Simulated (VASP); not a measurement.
# MgSe (F-43m) in VASP: relaxation of cell and atoms with PBE

Aim: the relaxation of cell and atoms of MgSe with PBE.

Everything below comes from runs of VASP 6.6.1. Logs are shortened: lines on timing, memory, paths and dates and some standing lists are left out, and cuts for length are marked.

## (1) The structure

Symmetry: F-43m, No. 216, cubic system. The conventional cell has a = 5.900 Å, b = 5.900 Å, c = 5.900 Å, α = 90.00°, β = 90.00°, γ = 90.00°. Mg (site symmetry -43m) has 4 Se at 2.55 Å as nearest neighbours. Se (site symmetry -43m) has 4 Mg at 2.55 Å as nearest neighbours.

The cell was built by a generator and needn't be a form met in nature.

## (2) Relaxation of cell and atoms, PBE

INCAR

```
SYSTEM = MgSe
  PREC = Normal
  ENCUT = 520
  EDIFF = 1E-4
  ISMEAR = 0
  SIGMA = 0.15
  LREAL = .False.
  LASPH = .True.
  NELM = 60
  ALGO = Fast
  ISIF = 3
  LWAVE = .False.
  LCHARG = .False.
  GGA = PE
  IBRION = 2
  NSW = 24
  EDIFFG = -0.08
```

KPOINTS

```
regular mesh
0
Gamma
  5 5 5
  0 0 0
```

POSCAR

```
MgSe
1.0
    0.0000000000      2.9500000000      2.9500000000
    2.9500000000      0.0000000000      2.9500000000
    2.9500000000      2.9500000000      0.0000000000
Mg Se
1 1
Direct
    0.0000000000      0.0000000000      0.0000000000
    0.7500000000      0.7500000000      0.7500000000
```

Potentials or basis: VASP PAW PBE potentials, release 64 (Mg, Se).

The run is started by

```sh
> cat potpaw_PBE.64/Mg/POTCAR potpaw_PBE.64/Se/POTCAR > POTCAR
> mpirun -np 1 vasp_std > vasp.out
```

OUTCAR:

```text
SYSTEM = MgSe
   PREC = Normal
   ENCUT = 520
   EDIFF = 1E-4
   ISMEAR = 0
   LREAL = .False.
   LASPH = .True.
   NELM = 60
   ISIF = 3
   GGA = PE
   IBRION = 2
   NSW = 24
   EDIFFG = -0.08

 ion  position               nearest neighbor table
   1  0.000  0.000  0.000-   2 2.55   2 2.55   2 2.55   2 2.55
   2  0.750  0.750  0.750-   1 2.55   1 2.55   1 2.55   1 2.55

  LATTYP: Found a face centered cubic cell.
 ALAT       =     5.9000000000

  Lattice vectors:

 A1 = (   0.0000000000,   2.9500000000,   2.9500000000)
 A2 = (   2.9500000000,   0.0000000000,   2.9500000000)
 A3 = (   2.9500000000,   2.9500000000,   0.0000000000)

Analysis of symmetry for initial positions (statically):
=====================================================================
 Subroutine PRICEL returns:
 Original cell was already a primitive cell.

 Routine SETGRP: Setting up the symmetry group for a
 face centered cubic supercell.

 Subroutine GETGRP returns: Found 24 space group operations
 (whereof 24 operations were pure point group operations)
 out of a pool of 48 trial point group operations.

The static configuration has the point symmetry T_d .

Analysis of symmetry for dynamics (positions and initial velocities):
=====================================================================
 Subroutine PRICEL returns:
 Original cell was already a primitive cell.

 Routine SETGRP: Setting up the symmetry group for a
 face centered cubic supercell.

 Subroutine GETGRP returns: Found 24 space group operations
 (whereof 24 operations were pure point group operations)
 out of a pool of 48 trial point group operations.

The dynamic configuration has the point symmetry T_d .

 Subroutine INISYM returns: Found 24 space group operations
 (whereof 24 operations are pure point group operations),
 and found     1 'primitive' translations

----------------------------------------------------------------------------------------

                                     Primitive cell

  volume of cell :      51.3448

  direct lattice vectors                    reciprocal lattice vectors
     0.000000000  2.950000000  2.950000000    -0.169491525  0.169491525  0.169491525
     2.950000000  0.000000000  2.950000000     0.169491525 -0.169491525  0.169491525
     2.950000000  2.950000000  0.000000000     0.169491525  0.169491525 -0.169491525

  length of vectors
     4.171930009  4.171930009  4.171930009     0.293567933  0.293567933  0.293567933

  position of ions in fractional coordinates (direct lattice)
     0.000000000  0.000000000  0.000000000
     0.750000000  0.750000000  0.750000000

  ion indices of the primitive-cell ions
   primitive index   ion index
                 1           1
                 2           2

----------------------------------------------------------------------------------------

 KPOINTS: regular mesh

Automatic generation of k-mesh.
 Grid dimensions read from file:
 generate k-points for:    5    5    5

 Generating k-lattice:

  Cartesian coordinates                     Fractional coordinates (reciprocal lattice)
    -0.033898305  0.033898305  0.033898305     0.200000000  0.000000000  0.000000000
     0.033898305 -0.033898305  0.033898305     0.000000000  0.200000000  0.000000000
     0.033898305  0.033898305 -0.033898305     0.000000000  0.000000000  0.200000000

  Length of vectors
[... 41 lines left out ...]
   LREAL  =      F    real-space projection
   EDIFFG = -.8E-01   stopping-criterion for IOM
   NSW    =     24    number of steps for IOM
   IBRION =      2    ionic relax: 0-MD 1-quasi-New 2-CG
   NFREE  =      1    steps in history (QN), initial steepest desc. (CG)
   ISIF   =      3    stress and relaxation
   ISYM   =      2    0-nonsym 1-usesym 2-fastsym
   POTIM  = 0.5000    time-step for ionic-motion
   TEBEG  =    0.0;   TEEND  =   0.0 temperature during run
   PSTRESS=    0.0 pullay stress
   NELECT =       8.0000    total number of electrons
   NUPDOWN=      -1.0000    fix difference up-down
   EMIN   =  10.00;   EMAX   =-10.00  energy-range for DOS
   EFERMI =   0.00;   METHOD = LEGACY
   ISMEAR =     0;   SIGMA  =   0.15  broadening in eV -4-tet -1-fermi 0-gaus
   EFERMI_NEDOS =   21; number of points for ismear=-14 and -15
   IALGO  =     68    algorithm
   IMIX   =      4    mixing-type and parameters
     AMIX     =   0.40;   BMIX     =  1.00
     AMIX_MAG =   1.60;   BMIX_MAG =  1.00
  volume/ion in A,a.u.               =      25.67       173.25
  Fermi-wavevector in a.u.,A,eV,Ry     =   0.880926  1.664709 10.558540  0.776031
  Thomas-Fermi vector in A             =   2.001353
   LORBIT       =      0    0 simple, 1 ext, 2 COOP (PROOUT), +10 PAW based schemes
   GGA     = PE    functional components
   LHFCALC =     F    Hartree Fock is set to
   AEXX    =    0.0000 exact exchange contribution
   IVDW    =     0    specifies the selected vdW correction
   LEPSILON=     F    determine dielectric tensor
   LRPA    =     F    only Hartree local field effects (RPA)
 conjugate gradient relaxation of ions
 non-spin polarized calculation
 RMM-DIIS sequential band-by-band and
 Gauss-broadening in eV      SIGMA  =   0.15
  energy-cutoff  :      520.00
  volume of cell :       51.34
 maximum number of plane-waves:      1411
   NGX = 15   NGY = 15   NGZ = 15

--------------------------------------- Ionic step        1  -------------------------------------------

 number of electron       7.9999996 magnetization

 Free energy of the ion-electron system (eV)
  ---------------------------------------------------
  ext. energy  EPLUGINS =         0.00000000
  ---------------------------------------------------
  free energy    TOTEN  =        -7.49799199 eV

  energy without entropy =       -7.49799199  energy(sigma->0) =       -7.49799199

------------------------ aborting loop because EDIFF is reached ----------------------------------------

  FORCE on cell =-STRESS in cart. coord.  units (eV):
  Direction    XX          YY          ZZ          XY          YZ          ZX
  --------------------------------------------------------------------------------------
  -------------------------------------------------------------------------------------
  Total        0.7173499      0.7173499      0.7173499      0.0000000      0.0000000     -0.0000000
  in kB       22.3844063     22.3844063     22.3844063      0.0000000      0.0000000     -0.0000000
  external PRESSURE =      22.3844063 kB  Pullay stress =       0.0000000 kB

 VOLUME and BASIS-vectors are now :
 -----------------------------------------------------------------------------
  energy-cutoff  :      520.00
  volume of cell :       51.34
      direct lattice vectors                 reciprocal lattice vectors
     0.000000000  2.950000000  2.950000000    -0.169491525  0.169491525  0.169491525
     2.950000000  0.000000000  2.950000000     0.169491525 -0.169491525  0.169491525
     2.950000000  2.950000000  0.000000000     0.169491525  0.169491525 -0.169491525

 POSITION                                       TOTAL-FORCE (eV/Angst)
 -----------------------------------------------------------------------------------
      0.00000      0.00000      0.00000        -0.000000     -0.000000     -0.000000
      4.42500      4.42500      4.42500         0.000000      0.000000      0.000000
 -----------------------------------------------------------------------------------
    total drift:                                0.000003      0.000003      0.000003

  FREE ENERGIE OF THE ION-ELECTRON SYSTEM (eV)
  ---------------------------------------------------
  free  energy   TOTEN  =        -7.4979919922 eV

  energy  without entropy=       -7.4979919922  energy(sigma->0) =       -7.49799199

--------------------------------------- Ionic step        2  -------------------------------------------

 number of electron       8.0000000 magnetization

 Free energy of the ion-electron system (eV)
  ---------------------------------------------------
  ext. energy  EPLUGINS =         0.00000000
  ---------------------------------------------------
  free energy    TOTEN  =        -7.51541784 eV

  energy without entropy =       -7.51541784  energy(sigma->0) =       -7.51541784

 E-fermi :   1.1505     XC(G=0):  -8.0780

 val. band max:        0.5082219674   @ k =   0.0000   0.0000   0.0000
 cond. band min:       3.0313803861   @ k =   0.0000   0.0000   0.0000
 fundamental gap:      2.5231584187
 Fermi energy:         1.1504740863

 k-point     1 :       0.0000    0.0000    0.0000
  band No.  band energies     occupation
      1     -11.0068      2.00000
      2       0.5082      2.00000
      3       0.5082      2.00000
      4       0.5082      2.00000
      5       3.0314      0.00000
      6       7.5534      0.00000
      7       7.5534      0.00000
      8       7.5534      0.00000
[... 89 lines left out ...]
 k-point    10 :      -0.4000    0.4000    0.2000
  band No.  band energies     occupation
      1     -10.3588      2.00000
      2      -2.0203      2.00000
      3      -1.1404      2.00000
      4      -0.5170      2.00000
      5       5.6442      0.00000
      6       6.9340      0.00000
      7       7.4692      0.00000
      8       9.6246      0.00000

------------------------ aborting loop because EDIFF is reached ----------------------------------------

  FORCE on cell =-STRESS in cart. coord.  units (eV):
  Direction    XX          YY          ZZ          XY          YZ          ZX
  --------------------------------------------------------------------------------------
  -------------------------------------------------------------------------------------
  Total       -0.0254836     -0.0254836     -0.0254836     -0.0000000      0.0000000     -0.0000000
  in kB       -0.7553085     -0.7553085     -0.7553085     -0.0000000      0.0000000     -0.0000000
  external PRESSURE =      -0.7553085 kB  Pullay stress =       0.0000000 kB

 VOLUME and BASIS-vectors are now :
 -----------------------------------------------------------------------------
  energy-cutoff  :      520.00
  volume of cell :       54.06
      direct lattice vectors                 reciprocal lattice vectors
     0.000000000  3.001045123  3.001045123    -0.166608624  0.166608624  0.166608624
     3.001045123 -0.000000000  3.001045123     0.166608624 -0.166608624  0.166608624
     3.001045123  3.001045123 -0.000000000     0.166608624  0.166608624 -0.166608624

 POSITION                                       TOTAL-FORCE (eV/Angst)
 -----------------------------------------------------------------------------------
      6.00209      6.00209      6.00209        -0.000000      0.000000      0.000000
      4.50157      4.50157      4.50157         0.000000     -0.000000     -0.000000
 -----------------------------------------------------------------------------------
    total drift:                                0.000003      0.000003      0.000004

  FREE ENERGIE OF THE ION-ELECTRON SYSTEM (eV)
  ---------------------------------------------------
  free  energy   TOTEN  =        -7.5154178357 eV

  energy  without entropy=       -7.5154178357  energy(sigma->0) =       -7.51541784

 reached required accuracy - stopping structural energy minimisation
```

It took 4.8 s on 1 thread of Intel Xeon Platinum 8488C (Sapphire Rapids), shared host; peak memory 0.13 GiB.

What came out:

- Free energy: -7.5154 eV
- Relaxed volume: 27.03 Å³/atom
- Relaxed cell: a = 4.244 Å, b = 4.244 Å, c = 4.244 Å, α = 60.00°, β = 60.00°, γ = 60.00°
- Space group after relaxing (to 0.05 Å): F-43m (No. 216)
- Energy gained by relaxing: 8.7 meV/atom
- Ionic steps: 2
- Pressure after relaxing: -0.1 GPa
- Band gap on the k mesh: 2.52 eV, direct

The path:
| step | energy change (eV) | largest force (eV/Å) | pressure (GPa) | volume (Å³) |
| --- | --- | --- | --- | --- |
| 1 | 0.0000 | 0.0000 | 2.24 | 51.34 |
| 2 | -0.0174 | 0.0000 | -0.08 | 54.06 |

Final structure:
```
Mg Se
1.0
     0.00000    3.00105    3.00105
     3.00105    0.00000    3.00105
     3.00105    3.00105    0.00000
Mg Se
1 1
Direct
  0.00000 0.00000 0.00000
  0.75000 0.75000 0.75000
```

Levels at points of the mesh, in eV from the valence-band top:
```tsv
k point	band 1	band 2	band 3	band 4	band 5	band 6	band 7	band 8
(0.00, 0.00, 0.00)	-11.52	0.00	0.00	0.00	2.52	7.05	7.05	7.05
```

Caveat: the relaxation stopped at a loose force limit of 0.08 eV/Å, so its end isn't a converged minimum. As with any semilocal functional, this PBE gap is likely too small.
